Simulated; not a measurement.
## Pb, dhcp: geometry optimisation

These are results of an electronic-structure code, DFT, revPBE, plane waves (420 eV) with PAW, scalar-relativistic, not measurements. (PAW data from PBE, frozen cores regenerated.)

k-point mesh 10×10×3, Fermi-Dirac smearing 0.1 eV, no spin polarisation. Cell and atoms relax.

Starting structure:

```yaml
crystal:
  lattice:
    - [3.5005272341, 0.0, 0.0]
    - [-1.7502636171, 3.0315455114, 0.0]
    - [0.0, 0.0, 11.4327219467]
  atoms:
    - { symbol: Pb, position: [0.0, 0.0, 0.0] }
    - { symbol: Pb, position: [0.0, 0.0, 0.5] }
    - { symbol: Pb, position: [0.3333333333, 0.6666666667, 0.25] }
    - { symbol: Pb, position: [0.6666666667, 0.3333333333, 0.75] }
hamiltonian:
  xc: revpbe
  pseudopotentials:
    kind: paw
    paw:
      Pb: "pseudopotentials/Pb.paw"
basis:
  ecutwfc: 420
  fft_grid_basis: typed
kpoints:
  mp_grid: { grid: [10, 10, 3], shift: [0, 0, 0] }
magnetization:
  spin_polarized: false
scf:
  occupations: { method: fermi_dirac, width: 0.1 }
relax:
  max_steps: 60
  f_tol: 0.01
  cell: {}
```

Question: What cell does the relaxation end in?

Answer: P6_3/mmc with a = 3.609 Å, c = 11.653 Å (c/a = 3.229); 32.86 Å³ per atom against 30.33 at the start (8.4 %).

Question: How much energy does the relaxation gain?

Answer: 24.9 meV per atom.

Path of the relaxation (the plane waves are chosen anew near the end, which can shift the energy a little):

```csv
step,E − E(final) (meV/atom),V (Å³/atom),P (GPa),max force (eV/Å)
0,24.94,30.331,3.39,0.000
1,0.78,33.155,-0.32,0.000
2,0.37,32.894,-0.05,0.000
3,0.32,32.864,-0.01,0.000
4,0.00,32.864,-0.01,0.000
```

The revPBE relaxation behind this (4 atoms in its input) took 14 s on 2 threads of Arm Neoverse V1. The host was shared, and the program was a development build.
